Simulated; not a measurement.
**LaCuSO (element-swapped structure): how the settings move a single-point run**

How sensitive is a single-point run of LaCuSO (element-swapped structure) to its settings? A reference run comes first, then three runs with altered input.

Program: an electronic-structure code. Level of theory: reference: DFT PBE, plane waves, PAW, scalar-relativistic, no spin polarisation. These are calculated values, not measurements.

1 further run of the same task is left out (set aside as unsound or not needed).

## 1. The structure to begin with

The structure is tetragonal, space group P4/nmm (No. 129). The conventional cell has a = 3.981 Å, b = 3.981 Å, c = 8.872 Å, α = 90.00°, β = 90.00°, γ = 90.00°. La (site symmetry 4mm) has 4 O at 2.33 Å as nearest neighbours. S (site symmetry 4mm) has 4 Cu at 2.63 Å as nearest neighbours. Around O (site symmetry -4m2) lie 4 La at 2.33 Å. Cu (site symmetry -4m2) is surrounded by 4 S at 2.63 Å and 4 Cu at 2.82 Å.

Coordinates:

```cif
data_structure
_symmetry_space_group_name_H-M 'P 1'
_symmetry_Int_Tables_number 1
_cell_length_a 3.9811
_cell_length_b 3.9811
_cell_length_c 8.8717
_cell_angle_alpha 90.000
_cell_angle_beta 90.000
_cell_angle_gamma 90.000
_cell_volume 140.61
loop_
_atom_site_label
_atom_site_type_symbol
_atom_site_fract_x
_atom_site_fract_y
_atom_site_fract_z
_atom_site_occupancy
La1 La 0.25000 0.25000 0.13612 1
La2 La 0.75000 0.75000 0.86388 1
S1 S 0.25000 0.25000 0.69432 1
S2 S 0.75000 0.75000 0.30568 1
O1 O 0.75000 0.25000 0.00000 1
O2 O 0.25000 0.75000 0.00000 1
Cu1 Cu 0.75000 0.25000 0.50000 1
Cu2 Cu 0.25000 0.75000 0.50000 1
```

## 2. The reference run

Contents of input.yaml:

```yaml
crystal:
  lattice:
    - [3.981144, 0.0, 0.0]
    - [0.0, 3.981144, 0.0]
    - [0.0, 0.0, 8.871677]
  atoms:
    - { symbol: La, position: [0.25, 0.25, 0.13612] }
    - { symbol: La, position: [0.75, 0.75, 0.86388] }
    - { symbol: S, position: [0.25, 0.25, 0.69432] }
    - { symbol: S, position: [0.75, 0.75, 0.30568] }
    - { symbol: O, position: [0.75, 0.25, 0.0] }
    - { symbol: O, position: [0.25, 0.75, 0.0] }
    - { symbol: Cu, position: [0.75, 0.25, 0.5] }
    - { symbol: Cu, position: [0.25, 0.75, 0.5] }
  symmetry: { tolerance: 0.0003 }
kpoints:
  mp_grid: { grid: [5, 5, 2], shift: [0, 0, 0] }
magnetization:
  spin_polarized: false
scf:
  occupations: { method: fermi_dirac }
hamiltonian:
  pseudopotentials: { kind: paw }
  xc: pbe
basis:
  ecutwfc: 420
output:
  forces: true
  stress: true
  eigenvalues: true
```

Command:

```console
$ dft run input.yaml --threads 1 --pin off --max-ram 2560MiB --backend cpu --events-out ev --progress --plain --runs-dir out
```

Output, cut to the lines that bear on the results:

```text
Warning: RAYON_NUM_THREADS=1 ignored (pool sized by the plan → 1); use --threads N
[...]
Pseudopotentials: kind: paw
Pseudopotential: La, paw, valence charge 11, recommended cutoff 420 eV (normal), La.paw
Pseudopotential: S, paw, valence charge 6, recommended cutoff 420 eV (normal), S.paw
Pseudopotential: O, paw, valence charge 6, recommended cutoff 420 eV (normal), O.paw
Pseudopotential: Cu, paw, valence charge 19, recommended cutoff 420 eV (normal), Cu.paw
Functional definition: PBE
[...]
Crystal: 8 atoms, lattice volume = 140.612 Å³
Basis set: ecut = 420 eV, 2757 PW (Γ), exchange–correlation on 54×54×120 points (8 copies of the dense FFT grid, shifted against one another)
Bands: 51, of which v1, the nominal top of the filled ones, is band 42 counted from 1 (41 counted from 0)
Symmetry: 16 space group operations
Space group: P4/nmm (ITA 129), of the structure as read, at distance tolerance 1.6e-3 Å
k-points: 12 of 50
[...]
SCF iter   1: F=—  HF=-28700.176031 eV  |F-HF|=—  |Δ(HF+E_count)|=         —  Δρ=2.15e-3  dr2=5.22e-3  ethr=1.77e-3  ⟨swp⟩=7.6  Hψ=2496  notcnv=0
[...]
SCF iter   9: F=-28700.178564 eV  HF=-28700.178564 eV  |F-HF|=3.21e-8  |Δ(HF+E_count)|=   2.92e-8  Δρ=5.42e-6  dr2=2.83e-8  ethr=1.19e-10  ⟨swp⟩=7.4  Hψ=2632  notcnv=0
[...]
SCF converged after 9 iterations
Free energy (F): -28700.178564 eV
[...]
E sigma→0 (E₀):  -28700.178498 eV
Entropy (-TS):   -0.000131 eV (-0.016 meV/atom)
Fermi energy:    11.317451 eV
[...]
--- Forces (eV/Å), atoms counted from 1 ---
  atom   1  La     0.00000000     0.00000000     1.10593556
  atom   2  La     0.00000000     0.00000000    -1.10593556
  atom   3  S      0.00000000     0.00000000    -1.79568135
  atom   4  S      0.00000000     0.00000000     1.79568135
  atom   5  O      0.00000000     0.00000000    -0.00000000
  atom   6  O      0.00000000     0.00000000     0.00000000
  atom   7  Cu     0.00000000     0.00000000     0.00000000
  atom   8  Cu     0.00000000     0.00000000    -0.00000000
[...]
--- Stress (GPa, compression-positive) ---
        0.701738       0.000000       0.000000
        0.000000       0.701738       0.000000
        0.000000       0.000000      -1.588103
  P = ⅓ Tr σ = -0.0615 GPa (-0.615 kbar)
--- Band table (eV; the first three rows and the last of 12) ---
[...]
```

Run time: 8.1 s. Hardware: 1 thread of Arm Neoverse V1, shared host; peak memory 0.43 GiB.

## 3. Changing settings: mp_grid.grid [2, 2, 1]

Changes to input.yaml since step 2:

```diff
@@ -16,3 +16,3 @@
 kpoints:
-  mp_grid: { grid: [5, 5, 2], shift: [0, 0, 0] }
+  mp_grid: { grid: [2, 2, 1], shift: [0, 0, 0] }
 magnetization:
```

Command:

```console
$ dft run input.yaml --threads 1 --pin off --max-ram 2560MiB --backend cpu --events-out ev --progress --plain --runs-dir out
```

Output, cut to the lines that bear on the results:

```text
Warning: RAYON_NUM_THREADS=1 ignored (pool sized by the plan → 1); use --threads N
[...]
Pseudopotentials: kind: paw
Pseudopotential: La, paw, valence charge 11, recommended cutoff 420 eV (normal), La.paw
Pseudopotential: S, paw, valence charge 6, recommended cutoff 420 eV (normal), S.paw
Pseudopotential: O, paw, valence charge 6, recommended cutoff 420 eV (normal), O.paw
Pseudopotential: Cu, paw, valence charge 19, recommended cutoff 420 eV (normal), Cu.paw
Functional definition: PBE
[...]
Crystal: 8 atoms, lattice volume = 140.612 Å³
Basis set: ecut = 420 eV, 2757 PW (Γ), exchange–correlation on 54×54×120 points (8 copies of the dense FFT grid, shifted against one another)
Bands: 51, of which v1, the nominal top of the filled ones, is band 42 counted from 1 (41 counted from 0)
Symmetry: 16 space group operations
Space group: P4/nmm (ITA 129), of the structure as read, at distance tolerance 1.6e-3 Å
[...]
SCF converged after 9 iterations
Free energy (F): -28699.792241 eV
[...]
E sigma→0 (E₀):  -28699.791801 eV
Entropy (-TS):   -0.000879 eV (-0.110 meV/atom)
Fermi energy:    11.269853 eV
[...]
--- Forces (eV/Å), atoms counted from 1 ---
  atom   1  La    -0.00000000     0.00000000     1.40271482
  atom   2  La    -0.00000000     0.00000000    -1.40271482
  atom   3  S      0.00000000     0.00000000    -1.40780320
  atom   4  S      0.00000000    -0.00000000     1.40780320
  atom   5  O     -0.00000000     0.00000000     0.00000000
  atom   6  O     -0.00000000     0.00000000    -0.00000000
  atom   7  Cu     0.00000000     0.00000000     0.00000000
  atom   8  Cu     0.00000000     0.00000000     0.00000000
[...]
--- Stress (GPa, compression-positive) ---
        1.700858       0.000000       0.000000
        0.000000       1.700858       0.000000
        0.000000       0.000000      -3.025918
  P = ⅓ Tr σ = 0.1253 GPa (1.253 kbar)
--- Band table (eV) ---
[...]
```

Run time: 2.4 s. Hardware: 1 thread of Arm Neoverse V1, shared host; peak memory 0.38 GiB.

Changing the k-point mesh moves the energy by +48.3 meV/atom, and the largest force goes from 1.80 to 1.41 eV/Å. Sampling errors of the energy have no fixed sign. Cost: 2.4 s against 8.1 s. The variant is not converged in its settings.

## 4. Changed: preconditioner resta, scf.algorithm density_mixing

Changes to input.yaml since step 2:

```diff
@@ -21,2 +21,4 @@
   occupations: { method: fermi_dirac }
+  mixing: { preconditioner: resta }
+  algorithm: density_mixing
 hamiltonian:
@@ -30 +32,5 @@
   eigenvalues: true
+  write_density: true
+  write_potential: true
+  elf: true
+  volumetric_format: npy
```

Command:

```console
$ dft run input.yaml --threads 1 --pin off --max-ram 2560MiB --backend cpu --events-out ev --progress --plain --runs-dir out
```

Output, cut to the lines that bear on the results:

```text
Warning: RAYON_NUM_THREADS=1 ignored (pool sized by the plan → 1); use --threads N
[...]
Pseudopotentials: kind: paw
Pseudopotential: La, paw, valence charge 11, recommended cutoff 420 eV (normal), La.paw
Pseudopotential: S, paw, valence charge 6, recommended cutoff 420 eV (normal), S.paw
Pseudopotential: O, paw, valence charge 6, recommended cutoff 420 eV (normal), O.paw
Pseudopotential: Cu, paw, valence charge 19, recommended cutoff 420 eV (normal), Cu.paw
Functional definition: PBE
[...]
Crystal: 8 atoms, lattice volume = 140.612 Å³
Basis set: ecut = 420 eV, 2757 PW (Γ), exchange–correlation on 54×54×120 points (8 copies of the dense FFT grid, shifted against one another)
Bands: 51, of which v1, the nominal top of the filled ones, is band 42 counted from 1 (41 counted from 0)
Symmetry: 16 space group operations
Space group: P4/nmm (ITA 129), of the structure as read, at distance tolerance 1.6e-3 Å
[...]
SCF converged after 9 iterations
Free energy (F): -28700.178564 eV
[...]
E sigma→0 (E₀):  -28700.178498 eV
Entropy (-TS):   -0.000131 eV (-0.016 meV/atom)
Fermi energy:    11.317451 eV
[...]
--- Forces (eV/Å), atoms counted from 1 ---
  atom   1  La     0.00000000     0.00000000     1.10593567
  atom   2  La     0.00000000     0.00000000    -1.10593567
  atom   3  S      0.00000000     0.00000000    -1.79568135
  atom   4  S      0.00000000     0.00000000     1.79568135
  atom   5  O     -0.00000000     0.00000000    -0.00000000
  atom   6  O     -0.00000000     0.00000000     0.00000000
  atom   7  Cu     0.00000000     0.00000000     0.00000000
  atom   8  Cu    -0.00000000     0.00000000     0.00000000
[...]
--- Stress (GPa, compression-positive) ---
        0.701739       0.000000       0.000000
        0.000000       0.701739       0.000000
        0.000000       0.000000      -1.588102
  P = ⅓ Tr σ = -0.0615 GPa (-0.615 kbar)
--- Band table (eV; the first three rows and the last of 12) ---
[...]
```

Run time: 10 s. Hardware: 1 thread of Arm Neoverse V1, shared host; peak memory 0.42 GiB.

Energy and cycle count are those of the reference, so the change (mixing and solver) left the result and the number of cycles as they were.

[end of part 1 of 2]
